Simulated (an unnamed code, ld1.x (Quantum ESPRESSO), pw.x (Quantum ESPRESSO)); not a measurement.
P: does the ultrasoft potential hold in the solid?

ld1.x (Quantum ESPRESSO) 7.5 input, shortened:

```
&input
   title='P', zed=15., rel=1, dft='PBE', iswitch=3,
   config='[Ne] 3s1.75 3p3.25'
 /
 &inputp
   pseudotype=3, tm=.true., lloc=-1, rcloc=1.15,
   nlcc=.true.
 /
4
3S  1  0   1.75   0.00  1.30  1.80  0.0
3S  1  0   0.00   0.80  1.30  1.80  0.0
3P  2  1   3.25   0.00  1.10  1.50  0.0
3P  2  1   0.00   1.10  1.10  1.50  0.0
 &test
   configts(1)='3s1.75 3p3.25'
 /
```

Crystal test: fcc P in pw.x 7.5, no spin, 14³ k-points, Fermi–Dirac smearing 0.01 Ry, cutoffs 40/600 Ry. The lattice is a test structure that the element need not adopt, and mesh and smearing are coarse.

pw.x input:

```
&control
  calculation='scf', prefix='x', pseudo_dir='./', outdir='./tmp', tstress=.true., disk_io='low'
/
&system
  ibrav=0, nat=1, ntyp=1, ecutwfc=40, ecutrho=600, nbnd=9,
  occupations='smearing', smearing='fd', degauss=0.01
/
&electrons
  conv_thr=1e-09, mixing_beta=0.4, electron_maxstep=70
/
ATOMIC_SPECIES
P 1.0 P.UPF
CELL_PARAMETERS angstrom
  0.00000000 1.94724573 1.94724573
  1.94724573 0.00000000 1.94724573
  1.94724573 1.94724573 0.00000000
ATOMIC_POSITIONS crystal
P 0.0000 0.0000 0.0000
K_POINTS automatic
14 14 14 0 0 0
```

```bash
pw.x < P.scf.in > P.scf.out
```

Task: How does the run end?

Result: It converges; the pressure is 1.17 GPa against -1.13 GPa from all-electron LAPW. This is a poor potential for the solid. The log shows:

```
     lattice parameter (alat)  =       5.2040  a.u.
     unit-cell volume          =      99.6527 (a.u.)^3
     number of electrons       =         5.00
     number of Kohn-Sham states=            9
     kinetic-energy cutoff     =      40.0000  Ry
     charge density cutoff     =     600.0000  Ry
     scf convergence threshold =      1.0E-09
     Exchange-correlation= PBE
     number of k points=   104  Fermi-Dirac smearing, width (Ry)=  0.0100
     iteration #  1     ecut=    40.00 Ry     beta= 0.40
     total energy              =     -15.50007580 Ry
     estimated scf accuracy    <       0.00080706 Ry
     iteration #  2     ecut=    40.00 Ry     beta= 0.40
     total energy              =     -15.50002589 Ry
     estimated scf accuracy    <       0.00023213 Ry
     iteration #  3     ecut=    40.00 Ry     beta= 0.40
     total energy              =     -15.50004367 Ry
     estimated scf accuracy    <       0.00000327 Ry
     iteration #  4     ecut=    40.00 Ry     beta= 0.40
     total energy              =     -15.50004449 Ry
     estimated scf accuracy    <          9.1E-09 Ry
     iteration #  5     ecut=    40.00 Ry     beta= 0.40
     total energy              =     -15.50004452 Ry
     estimated scf accuracy    <          4.1E-09 Ry
     iteration #  6     ecut=    40.00 Ry     beta= 0.40
     total energy              =     -15.50004452 Ry
     estimated scf accuracy    <          3.2E-09 Ry
     iteration #  7     ecut=    40.00 Ry     beta= 0.40
     the Fermi energy is    10.9367 ev
!    total energy              =     -15.50004453 Ry
     estimated scf accuracy    <          2.8E-13 Ry
     smearing contrib. (-TS)   =      -0.00287915 Ry
     The total energy is F=E-TS. E is the sum of the following terms:
     one-electron contribution =       5.76800620 Ry
     hartree contribution      =       0.23077730 Ry
     xc contribution           =      -5.92135750 Ry
     ewald contribution        =     -15.57459138 Ry
     convergence has been achieved in   7 iterations
          total   stress  (Ry/bohr**3)                   (kbar)     P=       11.67
```

Cost: one of the runs behind this needed 1.1 s on one thread of Arm Neoverse V1. The host was shared with other jobs.
